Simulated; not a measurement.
Equation of state of zirconium, hcp

Method: DFT, r2SCAN, plane waves (500 eV) with PAW, scalar-relativistic. The PAW files were generated under PBE, with cores re-solved for the functional.

The cell is scaled uniformly from the relaxed one, with fractional coordinates and shape fixed. Energies are extrapolated to zero smearing, pressures are those at the given smearing. Magnetic state: spin not included.

| V (Å³/atom) | E − E₀ (meV/atom) | P (GPa) |
| --- | --- | --- |
| 20.688 | 118.7 | 14.82 |
| 21.629 | 49.4 | 9.04 |
| 22.569 | 11.5 | 4.14 |
| 23.510 | 0.0 | 0.01 |
| 24.450 | 10.9 | -3.49 |
| 25.390 | 40.8 | -6.44 |
| 26.331 | 86.7 | -8.92 |

(1) Fit a third-order Birch-Murnaghan equation.

Answers

(1) V₀ = 23.49 Å³/atom, B₀ = 95 GPa, B₀′ = 3.2.

Run times: 7 timed runs behind this (r2SCAN equation of state; inputs of 2 atoms) took 18 to 22 s of wall time each (median 21 s), on one thread (processor not recorded). The program was a development build.
